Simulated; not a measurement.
Level of theory: DFT PBE, scalar-relativistic, plane waves, PAW. All cells share a 420 eV cutoff and Γ-centred k meshes spaced at most about 0.3 Å⁻¹ (about 0.25 or finer for metals, 2π included). No spin polarisation.

All energies are static (0 K, no zero-point motion).

Compare these two cells of Cd3TePb4, each relaxed at this level.

A.

```xyz
8
Lattice="4.4757 0.0000 0.0000 0.0000 4.4757 0.0000 0.0000 0.0000 12.6764" Properties=species:S:1:pos:R:3 pbc="T T T"
Cd    2.2379    2.2379    3.1015
Cd    0.0000    0.0000    0.0000
Cd    2.2379    2.2379    9.5749
Te    0.0000    0.0000    6.3382
Pb    0.0000    0.0000    3.1473
Pb    2.2379    2.2379    0.0000
Pb    0.0000    0.0000    9.5291
Pb    2.2379    2.2379    6.3382
```

B.

```xyz
8
Lattice="0.0000 5.0019 5.3973 4.3913 0.0000 5.3973 4.3913 5.0019 0.0000" Properties=species:S:1:pos:R:3 pbc="T T T"
Cd    4.3913    5.0019    5.2507
Cd    2.5488    5.0019    2.9050
Cd    6.2339    5.0019    2.9050
Te    4.3913    5.0019    0.5085
Pb    6.5870    7.5029   10.6231
Pb    4.3913    6.8213    7.8768
Pb    4.3913    3.1825    7.8768
Pb    2.1957    2.5010    5.2258
```

Problem. Which would you expect to be lower, and how large is the difference?

Solution. B is lower, by 53 meV/atom. A has space group P4/mmm (No. 123), 31.7 Å³/atom and no gap on its mesh; B has space group Fmm2 (No. 42), 29.6 Å³/atom and no gap. Counting Cd or Pb atoms around Te (for each partner element, those within 1.25 times its shortest distance or 1.15 times the sum of covalent radii, where it is the nearest in units of that sum or under 1.3), A has Te 6 and B has Te 10. The denser one is the lower, and pressure would at first widen the difference. Origin: A, invented; B, invented, then shaken at random and relaxed again.

These runs have no spin–orbit coupling, which can matter for Pb and Te. Cells relaxed within their symmetry can be saddle points.
